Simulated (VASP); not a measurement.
# Settings for CdSe: equation of state

CdSe, F-43m (no. 216), 2 atoms in the cell. PBE; PAW potentials Cd, Se (PBE set). VASP 6.6.1.

Wanted: equilibrium volume within 0.2 %; bulk modulus within 1 %.

What the run is for: equation of state.

Caution: some rows' minima lie outside the volumes run, so their values are extrapolated.

The series start from Plane-wave cutoff (eV): 360; k-point mesh: 6 × 6 × 6; Volumes: 5 from 0.92 to 1.08; Precision mode (PREC): Accurate; Electronic threshold (eV): 1e-6; Aspherical gradient terms in the spheres (LASPH): yes; Start of each volume: each volume from scratch. Each series keeps the choices made before it, and each single choice may use up half of a tolerance. Times cover all steps of a run.

## Plane-wave cutoff (eV)

| Plane-wave cutoff (eV) | Equilibrium volume (Å³/atom) | Bulk modulus (GPa) | Time (s) |
|---|---|---|---|
| 220 | 29.57 | 49.44 | 66 |
| 280 | 29.92 | 43.22 | 65 |
| 320 | 29.91 | 44.86 | 87 |
| 360 | 29.92 | 43.75 | 91 |
| 410 | 29.91 | 45.01 | 102 |
| 480 | 29.9 | 44.8 | 104 |
| 580 | 29.9 | 44.72 | 171 |
| 720 (reference) | 29.9 | 44.73 | 225 |

Chosen: 480, the loosest value from which every tighter one stays within half of the tolerance.

## k-point mesh

| k-point mesh | Equilibrium volume (Å³/atom) | Bulk modulus (GPa) | Time (s) |
|---|---|---|---|
| 2 × 2 × 2 | 32.17 | 37.07 | 55 |
| 3 × 3 × 3 | 30.36 | 43.63 | 62 |
| 4 × 4 × 4 | 30.01 | 44.72 | 71 |
| 5 × 5 × 5 | 29.92 | 44.77 | 80 |
| 6 × 6 × 6 | 29.9 | 44.8 | 104 |
| 8 × 8 × 8 | 29.9 | 44.78 | 153 |
| 10 × 10 × 10 (reference) | 29.9 | 44.76 | 237 |

Chosen: 5 × 5 × 5.

## Volumes

| Volumes | Equilibrium volume (Å³/atom) | Bulk modulus (GPa) | Time (s) |
|---|---|---|---|
| 5 from 0.88 to 1.12 | 29.93 | 44.7 | 83 |
| 5 from 0.92 to 1.08 | 29.92 | 44.77 | 80 |
| 7 from 0.91 to 1.09 (reference) | 29.92 | 44.77 | 117 |

Chosen: 5 from 0.88 to 1.12.

## Precision mode (PREC)

| Precision mode (PREC) | Equilibrium volume (Å³/atom) | Bulk modulus (GPa) | Time (s) |
|---|---|---|---|
| SingleN | 29.94 | 44.69 | 58 |
| Normal | 29.93 | 44.76 | 58 |
| Accurate (reference) | 29.93 | 44.7 | 83 |

Chosen: SingleN.

## Electronic threshold (eV)

| Electronic threshold (eV) | Equilibrium volume (Å³/atom) | Bulk modulus (GPa) | Time (s) |
|---|---|---|---|
| 0.001 | 29.94 | 44.7 | 35 |
| 0.0001 | 29.94 | 44.69 | 40 |
| 1e-5 | 29.94 | 44.69 | 46 |
| 1e-6 | 29.94 | 44.69 | 58 |
| 1e-7 (reference) | 29.94 | 44.69 | 54 |

Chosen: 0.001.

## Aspherical gradient terms in the spheres (LASPH)

| Aspherical gradient terms in the spheres (LASPH) | Equilibrium volume (Å³/atom) | Bulk modulus (GPa) | Time (s) |
|---|---|---|---|
| no | 29.94 | 44.69 | 31 |
| yes (reference) | 29.94 | 44.7 | 35 |

Chosen: no.

## Start of each volume

| Start of each volume | Equilibrium volume (Å³/atom) | Bulk modulus (GPa) | Time (s) |
|---|---|---|---|
| each volume from scratch | 29.94 | 44.69 | 31 |
| orbitals of the volume before (WAVECAR) | 29.94 | 44.69 | 25 |

Chosen: orbitals of the volume before (WAVECAR); it saves 6.4 s of 31.

## All choices together

| Input | Equilibrium volume (Å³/atom) | Bulk modulus (GPa) | Time (s) |
|---|---|---|---|
| the program's defaults (naive) | 30.01 | 46.83 | 25 |
| chosen settings | 29.94 | 44.69 | 25 |
| reference settings throughout | 29.9 | 44.7 | 878 |

The tolerance is met.

## The input

INCAR:
```
SYSTEM = CdSe
ALGO = Normal ; EDIFF = 0.001
EFERMI = MIDGAP ; ENCUT = 480
GGA = PE ; GGA_COMPAT = .False.
ISIF = 2 ; ISMEAR = 0
LASPH = .False. ; LCHARG = .False.
LREAL = .False. ; LWAVE = .True.
NELM = 120 ; NSW = 0
PREC = SingleN ; SIGMA = 0.03
```

KPOINTS:
```
Automatic mesh
0
Gamma
  5 5 5
  0 0 0
```

POSCAR.step1:
```
CdSe
1.0
    0.0000000000      2.9421916775      2.9421916775
    2.9421916775      0.0000000000      2.9421916775
    2.9421916775      2.9421916775      0.0000000000
Cd Se
1 1
Direct
    0.0000000000      0.0000000000      0.0000000000
    0.2500000000      0.2500000000      0.2500000000
```

POSCAR.step2:
```
CdSe
1.0
    0.0000000000      3.0075950161      3.0075950161
    3.0075950161      0.0000000000      3.0075950161
    3.0075950161      3.0075950161      0.0000000000
Cd Se
1 1
Direct
    0.0000000000      0.0000000000      0.0000000000
    0.2500000000      0.2500000000      0.2500000000
```

POSCAR.step3:
```
CdSe
1.0
    0.0000000000      3.0702711986      3.0702711986
    3.0702711986      0.0000000000      3.0702711986
    3.0702711986      3.0702711986      0.0000000000
Cd Se
1 1
Direct
    0.0000000000      0.0000000000      0.0000000000
    0.2500000000      0.2500000000      0.2500000000
```

POSCAR.step4:
```
CdSe
1.0
    0.0000000000      3.1304878824      3.1304878824
    3.1304878824      0.0000000000      3.1304878824
    3.1304878824      3.1304878824      0.0000000000
Cd Se
1 1
Direct
    0.0000000000      0.0000000000      0.0000000000
    0.2500000000      0.2500000000      0.2500000000
```

POSCAR.step5:
```
CdSe
1.0
    0.0000000000      3.1884730180      3.1884730180
    3.1884730180      0.0000000000      3.1884730180
    3.1884730180      3.1884730180      0.0000000000
Cd Se
1 1
Direct
    0.0000000000      0.0000000000      0.0000000000
    0.2500000000      0.2500000000      0.2500000000
```

Commands (each step's output is kept before the next begins):
```
cat potpaw_PBE.64/Cd/POTCAR potpaw_PBE.64/Se/POTCAR > POTCAR
cp POSCAR.step1 POSCAR
mpirun -np 1 vasp_std > vasp.out
cp POSCAR.step2 POSCAR
mpirun -np 1 vasp_std > vasp.out
cp POSCAR.step3 POSCAR
mpirun -np 1 vasp_std > vasp.out
cp POSCAR.step4 POSCAR
mpirun -np 1 vasp_std > vasp.out
cp POSCAR.step5 POSCAR
mpirun -np 1 vasp_std > vasp.out
```

The chosen input took VASP 6.6.1 25 s on 1 core (AMD EPYC 7571), a shared host.

## An input that fails: cutoff far too low, on coarse grids (PREC = Low)

It runs to its end, but against the unchanged starting input it is off by 8 % in the equilibrium volume, 1542 % in the bulk modulus.

Changes against the starting input:
```
(all steps)
- PREC = Accurate
- NELM = 120
- ENCUT = 360
+ PREC = Low
+ NELM = 95
+ ENCUT = 160
```
